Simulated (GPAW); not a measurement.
Crystal: VSe.

```xyz
2
Lattice="3.3195 0.0000 0.0000 0.0000 3.3195 0.0000 0.0000 0.0000 3.3195" Properties=species:S:1:pos:R:3 pbc="T T T"
V     0.0000    0.0000    0.0000
Se    1.6598    1.6598    1.6598
```

The cell comes from a database or a generator and needn't be the stable form of this composition.

Base run:

- Program: GPAW 26.7.0
- Functional: r2SCAN
- Potentials or basis: GPAW PAW data sets (gpaw-data 1.2.1)
- Cutoff: 600 eV
- Basis: pw
- k mesh: 6 × 6 × 6
- Occupations: gaussian, width 0.05 eV
- Spin: collinear spin, ferromagnetic start
- Starting moments: [3.0, 0.0] μB
- Hubbard terms: V d U = 1.5 eV

Its results: pressure -2.2 GPa; site moments V +2.75; Se -0.25 μB.

The run is repeated on the same cell with these changes: hubbard terms from V d U = 1.5 eV to V d U = 4 eV; fixed moment from none to 3 μB. What comes out?

Pressure 4.4 GPa; site moments V +2.84; Se -0.27 μB.

Caveats: the PAW data sets were made with another functional, which shifts forces and pressure a little; the total moment is fixed, so each spin has its own Fermi level (some runs).

Cost: of two timed runs behind this (inputs of 2 atoms), the shorter took 87 s of wall time and the longer 89 s, on one thread of Intel Xeon Platinum 8259CL (Skylake/Cascade Lake). The hosts were shared, so the times are rough.
